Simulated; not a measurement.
Band structure of InCl

```yaml
crystal:
  lattice:
    - [5.44100, 0.00000, 0.00000]
    - [-2.72050, 4.71205, 0.00000]
    - [0.00000, 0.00000, 6.42105]
  atoms:
    - { symbol: In, position: [0.33333, 0.66667, 0.93865] }
    - { symbol: In, position: [0.66667, 0.33333, 0.43865] }
    - { symbol: Cl, position: [0.33333, 0.66667, 0.43735] }
    - { symbol: Cl, position: [0.66667, 0.33333, 0.93735] }
```

Atoms are numbered in the order listed.

The conventional cell has a = 5.441 Å, b = 5.441 Å, c = 6.421 Å, α = 90.00°, β = 90.00°, γ = 120.00°. In (atom 1) has 5 Cl at 3.14 to 3.22 Å as nearest neighbours. Cl (atom 3) has 5 In at 3.14 to 3.22 Å as nearest neighbours.

The cell was built from the wurtzite type and relaxed in the same program, and has space group P6_3mc; it needn't be a known or the stable phase.

No spin–orbit coupling, which matters for the heavy atoms here.

All numbers below come from an electronic-structure code, DFT, PBE, all-electron LAPW, scalar-relativistic.

Settings: a Γ-centred 9×9×5 k mesh, Fermi–Dirac smearing of 0.08 eV, basis error target 0.5 meV/atom, no spin polarisation.

Points in fractions of the reciprocal vectors of this cell: Γ (0, 0, 0), M (0.5, 0, 0), K (0.333, 0.333, 0), A (0, 0, 0.5), L (0.5, 0, 0.5), H (0.333, 0.333, 0.5). The path joins them by straight lines in the order Γ–M–K–Γ–A–L–H–A–L; legs that retrace an earlier one aren't tabulated. Energies are in eV from the top of the valence band.

Q: Metal or insulator at this level of theory?

A: An insulator or semiconductor: gap 2.55 eV, indirect from H (0.333, 0.333, 0.5) to L (0.5, 0, 0.5) (the direct gap is only 0.03 eV larger).

Q: Tabulate bands 33 to 39, counted from the lowest band of the run, along the path.

A: 
```csv
k (1/Å),point,band 33,band 34,band 35,band 36,band 37,band 38,band 39
0.00,Γ,-2.40,-2.30,-2.30,-2.29,3.81,3.81,4.16
0.17,,-2.32,-2.31,-1.98,-1.91,3.56,3.93,4.06
0.33,,-2.41,-2.33,-1.47,-1.36,3.20,3.90,4.24
0.50,,-2.54,-2.36,-1.07,-0.99,3.01,3.86,4.52
0.67,M,-2.62,-2.37,-0.91,-0.86,2.96,3.90,4.63
0.76,,-2.63,-2.39,-0.87,-0.83,3.01,3.88,4.54
0.86,,-2.67,-2.42,-0.76,-0.75,3.14,3.82,4.31
0.96,,-2.72,-2.46,-0.67,-0.67,3.38,3.75,4.01
1.05,K,-2.79,-2.47,-0.63,-0.63,3.68,3.68,3.73
1.24,,-2.62,-2.43,-0.82,-0.77,3.25,3.62,4.36
1.44,,-2.45,-2.36,-1.29,-1.20,3.19,3.74,4.49
1.63,,-2.33,-2.31,-1.89,-1.83,3.50,3.92,4.10
1.82,Γ,-2.40,-2.30,-2.30,-2.29,3.81,3.81,4.16
1.94,,-2.31,-2.31,-2.15,-2.01,3.78,3.78,4.11
2.07,,-2.35,-2.35,-1.66,-1.53,3.74,3.74,3.96
2.19,,-2.41,-2.41,-1.18,-1.11,3.58,3.73,3.73
2.31,A,-2.49,-2.49,-0.96,-0.96,3.52,3.52,3.77
2.48,,-2.43,-2.43,-0.85,-0.85,3.19,3.19,3.88
2.64,,-2.33,-2.33,-0.58,-0.58,2.82,2.82,4.11
2.81,,-2.27,-2.27,-0.31,-0.31,2.61,2.61,4.14
2.98,L,-2.24,-2.24,-0.21,-0.21,2.55,2.55,4.14
3.07,,-2.22,-2.22,-0.18,-0.18,2.56,2.56,4.12
3.17,,-2.19,-2.19,-0.10,-0.10,2.57,2.57,4.06
3.27,,-2.16,-2.16,-0.03,-0.03,2.58,2.58,4.00
3.36,H,-2.15,-2.15,0.00,0.00,2.59,2.59,3.98
3.55,,-2.19,-2.19,-0.14,-0.14,2.59,2.59,4.03
3.75,,-2.28,-2.28,-0.47,-0.47,2.74,2.74,4.07
3.94,,-2.41,-2.41,-0.81,-0.81,3.13,3.13,3.91
4.13,A,-2.49,-2.49,-0.96,-0.96,3.52,3.52,3.77
```

The run behind this (4 atoms in its input) took 85 s (wall time) on one thread (processor not recorded). The program was a development build.
